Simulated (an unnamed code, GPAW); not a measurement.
# The basis that the transmission of H2 in line between two Zn chains needs

Aim: T(E), conductance and thermopower of H2 in line between two Zn chains, and what cheaper settings cost in accuracy.

Main program and level: GPAW 26.7.0 and the unnamed code; unnamed-code plane waves; Landauer transmission by layers, zero bias, in the first sound run; inputs show where later runs differ.

## Step 1: The structure

The cell holds 14 atoms: 12 Zn and 2 H. Cell: a = 9.000 Å, b = 9.000 Å, c = 32.471 Å, α = 90.0°, β = 90.0°, γ = 90.0°. Regions: left lead, 6 atoms (6 Zn); channel, 2 atoms (2 H); right lead, 6 atoms (6 Zn). Vacuum lies along a and b. The structure is stacked along c, and the current runs across the ab planes.

## Step 2: Plane-wave reference (PBE)

Plane waves give the reference curve, free of the bias of atom-centred orbitals.

input.yaml reads:

```yaml
crystal:
  lattice:
    - [9.0, 0.0, 0.0]
    - [0.0, 9.0, 0.0]
    - [0.0, 0.0, 32.471]
  atoms:
    - { symbol: Zn, position: [0.5, 0.5, 0.0400357242] }
    - { symbol: Zn, position: [0.5, 0.5, 0.1201071726] }
    - { symbol: Zn, position: [0.5, 0.5, 0.2001786209] }
    - { symbol: Zn, position: [0.5, 0.5, 0.2802500693] }
    - { symbol: Zn, position: [0.5, 0.5, 0.3603215177] }
    - { symbol: Zn, position: [0.5, 0.5, 0.440392966] }
    - { symbol: H, position: [0.5, 0.5, 0.4869113979] }
    - { symbol: H, position: [0.5, 0.5, 0.5130886021] }
    - { symbol: Zn, position: [0.5, 0.5, 0.559607034] }
    - { symbol: Zn, position: [0.5, 0.5, 0.6396784823] }
    - { symbol: Zn, position: [0.5, 0.5, 0.7197499307] }
    - { symbol: Zn, position: [0.5, 0.5, 0.7998213791] }
    - { symbol: Zn, position: [0.5, 0.5, 0.8798928274] }
    - { symbol: Zn, position: [0.5, 0.5, 0.9599642758] }
kpoints:
  mp_grid: { grid: [1, 1, 3] }
hamiltonian:
  xc: pbe
scf:
  occupations: { method: fermi_dirac, width: 0.1 }
output:
  transmission:
    leads: [[0, 1]]
    e_range: [-3, 3]
    de: 0.075
    kmesh: [1, 1]
    reduced_basis: true
  write_potential: true
  write_density: true
  volumetric_format: npy
  elf: true
```

Run with:

```bash
> dft run input.yaml --threads 2 --pin off --max-ram 4096MiB --backend cpu --events-out ev --progress --plain --runs-dir out
```

Numbers of over 12 decimals in the logs are rounded to 6 here.

What it wrote:

```text
Engine: dft, aarch64-unknown-linux-gnu
Pseudopotentials: kind: paw
Pseudopotential: Zn, paw, valence charge 12, recommended cutoff 420 eV (normal), Zn.paw
Pseudopotential: H, paw, valence charge 1, recommended cutoff 420 eV (normal), H.paw
Functional definition: PBE
  parameter kappa = 0.804
  parameter beta = 0.066725
  exchange = pbe_x(kappa = kappa, mu = beta*pi^2/3)
  correlation = pbe_c(beta = beta)
Crystal: 14 atoms, lattice volume = 2630.151 Å³
Basis set: ecut = 420 eV, 51425 PW (Γ)
Bands: 88, of which v1, the nominal top of the filled ones, is band 73 counted from 1 (72 counted from 0)
Symmetry: 16 space group operations
Space group: P4/mmm (ITA 123), of the structure as read, at distance tolerance 1.4e-4 Å
k-points: 2 of 3
Non-local potential: Zn, projectors of the file, l = 0: 2, l = 1: 2, l = 2: 3, l = 3: 1
Non-local potential: H, projectors of the file, l = 0: 2, l = 1: 1
PAW form: soft (Blöchl's): semilocal exchange-correlation on the pseudo side does not see the compensation charge
PAW one-centre angular grid: Zn, 590 points (default); XC on 64 Gauss nodes
PAW one-centre angular grid: H, 110 points (default); XC on 64 Gauss nodes
Initial density: superposition of atomic densities (neutral atoms: chi_scale 0, normalization atom), corrected by the library's trained network
Initial wavefunctions: pseudopotential atomic-orbital guess
Functional: x = pbe(κ = 0.804, μ = 0.219515), c = pbe(β = 0.066725)
SCF iter   1: F=—  HF=-39846.807506 eV  |F-HF|=—  |Δ(HF+E_count)|=         —  Δρ=2.05e-3  dr2=4.58e-1  ethr=1.77e-3  ⟨swp⟩=19.0  Hψ=1130  notcnv=0
preconditioner: auto → LDOS  [insulator: Δε(μ)=0.271 eV  Ē_g=7.886 eV  σ=0.100 eV  W_gap=0.52  n_scr=228 (ndim 8)  ℏωp=8.7 eV  f_vac=0.765  D(μ)=7.97/eV (n_scr^D=18)  ε∞_Penn≈2.2  β→1.0]
SCF iter   2: F=—  HF=-39846.771522 eV  |F-HF|=—  |Δ(HF+E_count)|=   3.60e-2  Δρ=9.18e-4  dr2=2.12e-2  ethr=3.14e-4  ⟨swp⟩=3.0  Hψ=387  notcnv=0
SCF iter   3: F=—  HF=-39846.790012 eV  |F-HF|=—  |Δ(HF+E_count)|=   1.85e-2  Δρ=1.58e-3  dr2=3.89e-2  ethr=1.45e-5  ⟨swp⟩=2.5  Hψ=348  notcnv=0
SCF iter   4: F=—  HF=-39846.770558 eV  |F-HF|=—  |Δ(HF+E_count)|=   1.95e-2  Δρ=2.77e-4  dr2=1.81e-3  ethr=1.45e-5  ⟨swp⟩=2.0  Hψ=350  notcnv=0
SCF iter   5: F=—  HF=-39846.769920 eV  |F-HF|=—  |Δ(HF+E_count)|=   6.39e-4  Δρ=4.17e-5  dr2=1.17e-4  ethr=1.24e-6  ⟨swp⟩=2.0  Hψ=320  notcnv=0
SCF iter   6: F=—  HF=-39846.769914 eV  |F-HF|=—  |Δ(HF+E_count)|=   5.75e-6  Δρ=1.66e-5  dr2=1.67e-5  ethr=8.04e-8  ⟨swp⟩=3.0  Hψ=336  notcnv=0
SCF iter   7: F=—  HF=-39846.769950 eV  |F-HF|=—  |Δ(HF+E_count)|=   3.55e-5  Δρ=2.11e-5  dr2=8.24e-6  ethr=1.14e-8  ⟨swp⟩=2.0  Hψ=341  notcnv=0
SCF iter   8: F=—  HF=-39846.769945 eV  |F-HF|=—  |Δ(HF+E_count)|=   4.12e-6  Δρ=1.86e-6  dr2=2.85e-7  ethr=5.64e-9  ⟨swp⟩=2.0  Hψ=320  notcnv=0
SCF iter   9: F=-39846.769946 eV  HF=-39846.769946 eV  |F-HF|=5.05e-8  |Δ(HF+E_count)|=   1.92e-7  Δρ=6.63e-7  dr2=7.35e-8  ethr=6.85e-11  ⟨swp⟩=8.5  Hψ=440  notcnv=0
SCF 1 converged in 9 iterations: F = -39846.769946 eV  dr2 = 7.35e-8
  greatest PAW one-centre occupation: 0.986 electrons in one spin orbital (limit 2), on the Zn atom at site 8 (counted from 0), in its partial waves of l = 2
transmission: 5 of 47 steps passed
transmission: 10 of 47 steps passed
[...]
transmission: 47 of 47 steps passed
WARN: The output density's exchange-correlation potential varies sharply where the density is thin. Do not read a vacuum level from v_tot or v_xc, or from such a field of the output density. On a cell that repeats whose density bears no net charge and no dipole along the vacuum's axis use v_es (v_loc + v_h of the components); under efield.dipole_correction with no amplitude use v_es + v_field, which holds any externa [...]
SCF converged after 9 iterations
Free energy (F): -39846.769946 eV
Harris-Foulkes:  -39846.769946 eV  (|F-HF|=5.05e-8)
Internal energy: -39846.447413 eV  (E = F + TS)
E sigma→0 (E₀):  -39846.608679 eV
Entropy (-TS):   -0.322532 eV (-23.038 meV/atom)
Fermi energy:    -1.569043 eV
--- Per-component energies (eV) ---
  E_band       = -1250.139611
  E_kinetic    = 1585.543171
  E_local      = -42146.852052  (includes V_loc(G=0)·N_el)
  E_nonlocal   = 7338.128792
  E_hartree    = 18650.854390
  E_xc         = -1647.959961
  E_vxc        = -620.159802  (∫ρ·V_xc dr)
  E_paw        = -21901.506478  (= ΣΔE_a)
  E_vpaw       = -4708.513196  (= ΣTr[D̂ρ^β])
  E_aug_tail   = -0.007062  (compensation charges beyond the density's cutoff)
  E_ewald      = -1724.648214
  E_smearing   = -0.322532  (= −TS)
  E_closure    = -0.000000  (closes the sum)
  Σ components = -39846.769946   (vs F -39846.769946, Δ=0.00e0)
--- Band table (eV) ---
  k-point 0: bands = [... 69 lower, -3.7769, -3.6845, -2.1712, -2.1112, -1.3534, -1.3534, -1.2179, -1.2179, ... 11 higher]
  k-point 1: bands = [... 69 lower, -4.1861, -3.2346, -2.7000, -1.5867, -1.3362, -1.3362, -1.2850, -1.2850, ... 11 higher]
--- Transmission ---
  basis      : 717 plane waves across, 47 finite elements along
  points     : 1, standing for a mesh of 1 x 1
  energies   : 81 from -3.000000 to 3.000000 eV about the Fermi level, 0.075000 eV apart; the leads are filled to 0.000000 eV, and channels, transmission and decay are at -0.000000 eV
  crystal 0  : Zn1, at the sites [0, 1], period 2.6000 Å, over 31.20 Å; its Hamiltonian steps by up to 2.2 meV
    offset         : up to 0.0000 Å between an atom of the period and one for which it stands
    channels       : 1.000000e0 a spin
    conductance    : none, the energies end too early or step too widely for 300 K: set another output.transmission.e_range or a lower de, or, where they end at an eighth of basis.ecutwfc, a higher one
  junction   : crystal 0 to crystal 0, 0.70 to 30.57 Å
    transmission   : 9.696491e-1 a spin
    conductance    : none, the energies end too early or step too widely for 300 K: set another output.transmission.e_range or a lower de, or, where they end at an eighth of basis.ecutwfc, a higher one
```

Elapsed: 31 min, on 2 threads of Arm Neoverse V2, shared host; peak memory 3 GiB.

Numbers from this step:

| Quantity | Value |
| --- | --- |
| free energy | -39846.7699 eV |
| smearing term TS | 0.3225 eV |
| symmetry operations | 16 |
| lead level | 0 eV from the Fermi level |
| transmission at the Fermi level (one spin) | 0.9696 |
| open channels of the lead at the Fermi level (one spin) | 1 |
| step of the potential along the lead | 2.2 meV |
| offset of the lead | 0 Å |

One spin. The transmission, zone mean by energy, zero at the Fermi level:

energy (eV), transmission, zone mean and a bar from the least value:
```
  -3.0000       0.91 
  -2.7750       0.93 
  -2.4750       0.95 
  -2.2500       0.96 #
  -2.0250       0.96 #
  -1.7250       0.97 #
  -1.5000       0.98 #
  -1.2750       0.98 #
  -0.9750       0.99 #
  -0.7500       0.99 #
  -0.5250       0.99 #
  -0.2250       0.99 #
   0.0000       0.97 #
   0.2250       1.65 ##########
   0.3000       1.87 #############
   0.5250       1.46 #######
   0.6750       2.38 ####################
   0.7500       2.37 ###################
   0.9750       2.35 ###################
   1.2750       2.34 ###################
   1.5000       2.32 ###################
   1.7250       2.18 #################
   2.0250       2.30 ###################
   2.2500       3.13 ##############################
   2.4750       3.15 ##############################
   2.7750       3.16 ##############################
   3.0000       3.15 ##############################
```

One spin. Table of open channels, zone mean by energy, zero at the Fermi level:

| energy (eV) | open channels, zone mean |
| --- | --- |
| -3.00 | 1 |
| -2.77 | 1 |
| -2.55 | 1 |
| -2.40 | 1 |
| -2.17 | 1 |
| -1.95 | 1 |
| -1.73 | 1 |
| -1.57 | 1 |
| -1.35 | 1 |
| -1.12 | 1 |
| -0.90 | 1 |
| -0.75 | 1 |
| -0.53 | 1 |
| -0.30 | 1 |
| -0.07 | 1 |
| 0.00 | 1 |
| 0.07 | 1 |
| 0.30 | 2 |
| 0.53 | 2 |
| 0.75 | 3 |
| 0.90 | 3 |
| 1.12 | 3 |
| 1.35 | 3 |
| 1.57 | 3 |
| 1.73 | 3 |
| 1.95 | 3 |
| 2.17 | 4 |
| 2.40 | 4 |
| 2.55 | 4 |
| 2.77 | 4 |
| 3.00 | 4 |

Crystal 0, spin -, k parallel (0, 0); distinct values, listed up to 1.5 1/Å. Table of Im kz of the slowest decaying states by energy, zero at the Fermi level:

```csv
energy (eV),decay 1 (Å⁻¹),decay 2 (Å⁻¹),decay 3 (Å⁻¹),decay 4 (Å⁻¹)
-3.0000,0.792,1.16,1.28,1.33
-2.7750,0.772,1.14,1.26,1.31
-2.4750,0.740,1.10,1.22,1.29
-2.2500,0.715,1.07,1.20,1.27
-2.0250,0.686,1.04,1.17,1.25
-1.7250,0.644,1.00,1.14,1.22
-1.5000,0.610,0.974,1.11,1.20
-1.2750,0.571,0.942,1.08,1.18
-0.9750,0.514,0.898,1.05,1.15
-0.7500,0.466,0.864,1.02,1.13
-0.5250,0.410,0.828,0.988,1.10
-0.2250,0.319,0.777,0.947,1.07
0.0000,0.225,0.738,0.915,1.05
0.2250,0.0232,0.695,0.881,1.02
0.5250,0.0205,0.635,0.835,0.984
0.7500,0.585,0.798,0.956,0.985
0.9750,0.531,0.760,0.926,0.953
1.2750,0.450,0.706,0.886,0.910
1.5000,0.377,0.662,0.853,0.876
1.7250,0.287,0.616,0.820,0.841
2.0250,0.0456,0.547,0.773,0.791
2.2500,0.490,0.735,0.752,0.814
2.4750,0.425,0.696,0.711,0.776
2.7750,0.318,0.639,0.652,0.722
3.0000,0.204,0.592,0.604,0.679
```

Crystal 0, spin -, k parallel (0, 0). Table of Re kz of states that move upwards by energy, zero at the Fermi level:

| energy (eV) | channel 1 (Å⁻¹) | channel 2 (Å⁻¹) | channel 3 (Å⁻¹) | channel 4 (Å⁻¹) |
| --- | --- | --- | --- | --- |
| -3.000 | 0.793 | - | - | - |
| -2.475 | 0.873 | - | - | - |
| -2.025 | 0.936 | - | - | - |
| -1.500 | 1.00 | - | - | - |
| -0.975 | 1.07 | - | - | - |
| -0.525 | 1.12 | - | - | - |
| 0.000 | 1.18 | - | - | - |
| 0.525 | 0.266 | 0.266 | - | - |
| 0.975 | -1.15 | 0.422 | 0.422 | - |
| 1.500 | -1.10 | 0.553 | 0.553 | - |
| 2.025 | -1.05 | 0.661 | 0.661 | - |
| 2.475 | -1.01 | 0.343 | 0.743 | 0.743 |
| 3.000 | -0.964 | 0.508 | 0.830 | 0.830 |

The electrostatic potential energy of an electron (with the applied field's), less the Fermi level, planar mean oscillates, so the rows of the table below give means over windows of 2.6 Å about each position, cut where the curve ends. Its maxima inside the range that stand out by 2 % of the span (Å: eV): 2.6: 2.54, 5.2: 2.54, 7.8: 2.53, 10.4: 2.50, 13.0: 2.41, 15.4: 2.14, 16.3: 2.18, 17.0: 2.14, 19.5: 2.41, 22.1: 2.50, 24.7: 2.53, 27.3: 2.54, 29.9: 2.54. Its minima: 1.3: 1.22, 3.9: 1.22, 6.5: 1.22, 9.1: 1.20, 11.7: 1.15, 14.3: 1.00, 15.7: 2.02, 16.7: 2.02, 18.2: 1.00, 20.8: 1.15, 23.4: 1.20, 26.0: 1.22, 28.6: 1.22, 31.2: 1.22.

Table of electrostatic potential energy of an electron (with the applied field's), less the Fermi level, planar mean by z; means over each step:

| z (Å) | electrostatic potential energy of an electron (with the applied field's), less the Fermi level, planar mean (eV) |
| --- | --- |
| 1.30 | 1.92 |
| 3.90 | 1.93 |
| 6.50 | 1.92 |
| 9.10 | 1.91 |
| 11.70 | 1.85 |
| 14.30 | 1.69 |
| 16.90 | 1.85 |
| 19.50 | 1.79 |
| 22.10 | 1.89 |
| 24.70 | 1.92 |
| 27.30 | 1.93 |
| 29.90 | 1.92 |

The valence density, planar mean oscillates, so the rows of the table below give means over windows of 2.6 Å about each position, cut where the curve ends. Its maxima inside the range that stand out by 2 % of the span (Å: e/Å³): 1.3: 0.197, 3.9: 0.197, 6.5: 0.197, 9.1: 0.197, 11.7: 0.197, 14.3: 0.197, 18.2: 0.197, 20.8: 0.197, 23.4: 0.197, 26.0: 0.197, 28.6: 0.197, 31.2: 0.197. Its minima: 2.6: 0.0114, 5.2: 0.0114, 7.8: 0.0115, 10.4: 0.0115, 13.0: 0.0116, 16.3: 0.0141, 19.5: 0.0116, 22.1: 0.0115, 24.7: 0.0115, 27.3: 0.0114, 29.9: 0.0114.

Valence density, planar mean against z; means over each step:

| z (Å) | valence density, planar mean (e/Å³) |
| --- | --- |
| 1.30 | 0.0570 |
| 3.90 | 0.0570 |
| 6.50 | 0.0570 |
| 9.10 | 0.0570 |
| 11.70 | 0.0571 |
| 14.30 | 0.0578 |
| 16.90 | 0.0390 |
| 19.50 | 0.0571 |
| 22.10 | 0.0570 |
| 24.70 | 0.0570 |
| 27.30 | 0.0570 |
| 29.90 | 0.0570 |

Valence density in the ca plane at fractional y = 0.500, with atoms of Zn and H within 0.2 Å of it. It is the smooth field of the valence electrons, not physical close to the nuclei.

Values in e/Å³, 13 rows by 16 columns, each cell a mean:
```
 0  0  0  0  0  0  0  0  0  0  0  0  0  0  0  0
 0  0  0  0  0  0  0  0  0  0  0  0  0  0  0  0
 0  0  0  0  0  0  0  0  0  0  0  0  0  0  0  0
 0  0  0  0  0  0  0  0  0  0  0  0  0  0  0  0
 0  0  0  0  0  0  0  0  0  0  0  0  0  0  0  0
 0  1  3  0  2  1  0  3  0  0  1  3  0  2  2  0
 1  3 13  0 12  4  1 15  1  1  2 14  0  9  7  1
 0  0  1  0  1  0  0  1  0  0  0  1  0  1  1  0
 0  0  0  0  0  0  0  0  0  0  0  0  0  0  0  0
 0  0  0  0  0  0  0  0  0  0  0  0  0  0  0  0
 0  0  0  0  0  0  0  0  0  0  0  0  0  0  0  0
 0  0  0  0  0  0  0  0  0  0  0  0  0  0  0  0
 0  0  0  0  0  0  0  0  0  0  0  0  0  0  0  0
```
Columns run along c (16.0 Å, from fractional 0.22 to 0.71 of the cell), rows up along a (9.0 Å). Atoms in or near the plane, at fractional coordinates: Zn at (0.28, 0.50), Zn at (0.36, 0.50), Zn at (0.44, 0.50), H at (0.49, 0.50), H at (0.51, 0.50), Zn at (0.56, 0.50), Zn at (0.64, 0.50).

Electrostatic potential energy in the ca plane at fractional y = 0.500, with atoms of Zn and H within 0.2 Å of it. With pseudopotentials it is smooth inside the atoms' cores, unlike the true potential.

Ten even steps from '0' (-38 eV) to '9' (1 eV), each cell a mean:
```
99999999999999999999999999999999999999999999
99999999999999999999999999999999999999999999
99999999999999999999999999999999999999999999
99999999999999999999999999999999999999999999
99999999999999999999999999999999999999999999
99999999999999999999999999999999999999999999
99999999999999999999999999999999999999999999
99999999999999999999999999999999999999999999
99999889999998999999889999999988999999899999
79997546899854689986458999999754689985468998
37983002698410169851015767777300269841016885
16861000587200048830003502115100058720004883
17872001688300048840003635446200058830004884
58985224899632479973237889888522489863237997
89998778999887899998789999999877899998789999
99999999999999999999999999999999999999999999
99999999999999999999999999999999999999999999
99999999999999999999999999999999999999999999
99999999999999999999999999999999999999999999
99999999999999999999999999999999999999999999
99999999999999999999999999999999999999999999
99999999999999999999999999999999999999999999
99999999999999999999999999999999999999999999
99999999999999999999999999999999999999999999
```
Columns run along c (16.0 Å, from fractional 0.22 to 0.71 of the cell; values clipped at the 3rd and 97th percentile), rows up along a (9.0 Å). Atoms in or near the plane, at fractional coordinates: Zn at (0.28, 0.50), Zn at (0.36, 0.50), Zn at (0.44, 0.50), H at (0.49, 0.50), H at (0.51, 0.50), Zn at (0.56, 0.50), Zn at (0.64, 0.50).

ELF in the ca plane at fractional y = 0.500, with atoms of Zn and H within 0.2 Å of it. It is the smooth field of the valence electrons, not physical close to the nuclei.

Ten even steps from '0' (0.00) to '9' (0.98), each cell a mean:
```
00000000000000000000000000000000000000000000
00000000000000000000000000000000000000000000
00000000000000000000000000000000000000000000
00000000000000000000000000000000000000000000
00000000000000000000000000000000000000000000
00000000000000000000110000000111000000000000
11111111111111111112221000001122111111111111
22332222233222222322232100002232223222222332
34443222344322234432223310023322234432223443
23542222354222235422223554554222235422223442
13531001243200124421012698885200125420012442
03431000243100024410002799995100024310002442
13431000243100024420002799995100024310002442
23532112354211124421113577774211235421112442
24542222344222234432223332233322234432223443
33333223333322233332233200012332333332223333
22222222222222222222222100001222222222222222
10001111000111100011111000000111110011111001
00000000000000000000000000000000000000000000
00000000000000000000000000000000000000000000
00000000000000000000000000000000000000000000
00000000000000000000000000000000000000000000
00000000000000000000000000000000000000000000
00000000000000000000000000000000000000000000
```
Columns run along c (16.0 Å, from fractional 0.22 to 0.71 of the cell), rows up along a (9.0 Å). Atoms in or near the plane, at fractional coordinates: Zn at (0.28, 0.50), Zn at (0.36, 0.50), Zn at (0.44, 0.50), H at (0.49, 0.50), H at (0.51, 0.50), Zn at (0.56, 0.50), Zn at (0.64, 0.50).

T at the Fermi level is 0.970 of 1 open channels a spin.

[end of part 1 of 3]

[Logs are printed without paths, hosts, clocks, repeated set-up lines and the standing remarks that a program may print on its own settings, such as how far it seeks lower states.]

[Hosts, paths, dates, database ids (printed as entryN), source tags and the programs' standing remarks are cut or masked in the printed files.]
